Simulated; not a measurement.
The guess for Mg2Zn3O was proposed by analogy with related compounds (P4/nmm, No. 129). Its size is a guess.

```
Mg Zn O
1.0
     3.05000    0.00000    0.00000
     0.00000    3.05000    0.00000
     0.00000    0.00000   17.80000
Mg Zn O
4 6 2
Cartesian
  1.5250 0.0000 14.6494
  1.5250 0.0000 1.0680
  0.0000 1.5250 3.1506
  0.0000 1.5250 16.7320
  0.0000 1.5250 13.0118
  1.5250 0.0000 4.7882
  0.0000 1.5250 6.4258
  1.5250 0.0000 11.3742
  0.0000 1.5250 9.7188
  1.5250 0.0000 8.0812
  1.5250 0.0000 16.7320
  0.0000 1.5250 1.0680
```

Theory: DFT PBE, scalar-relativistic, plane waves, PAW. Cutoff 420 eV, Gaussian smearing, Γ-centred meshes. Cell and atoms relax first on a coarse mesh, the cell is then made exact in the group found at 0.06 to 0.08 Å, and last on a converged mesh; the steps can't lower the symmetry of their start. No spin polarisation.

A guess keeps its type if space group and coordination stay and the shape of the cell changes little (axis ratios within about 15 %, angles within 6°); the volume may change.

Problem. Will the relaxed cell still be of the starting type?

Solution. It keeps its type. The symmetry stays P4/nmm (No. 129). The volume per atom grows by 5.4 %, from 13.8 to 14.5 Å³. The shortest distance goes from 2.08 Å (Mg–O) to 2.12 Å (Mg–O). The ratio c/a of the conventional cell changes by a factor of 1.11. Counting neighbours within 15 % of an atom's shortest distance, the start has Mg 1/5, O 6, Zn 12 and the end Mg 1/5, O 6, Zn 12.

The last run used a 10×10×2 mesh (in the run's order of axes) for its 12-atom cell and Gaussian smearing of 0.10 eV. A later test with randomly moved atoms ended 2 meV/atom lower, in C2/m at a loose tolerance, which is no clear verdict on its stability. Another cell of the same search, in P-3m1, lies 13 meV/atom lower, so this cell isn't the stable form at this level.

In counts of neighbours, a slash parts the counts of unlike sites.

Wall times, where recorded: PBE single point (2 runs, 12 atoms), 19 to 20 s each; PBE cell relaxation (3 runs, 6 to 12 atoms), 23 s to 1.9 min each. They ran on one thread of Intel Xeon 6975P-C (Granite Rapids). Launch command: `dft run input.yaml --threads 1 --pin off --max-ram 2560MiB --backend cpu --events-out ev --progress --plain --runs-dir out`. This isn't a like-for-like benchmark. The hosts were shared, so the times are rough. The program was a development build.
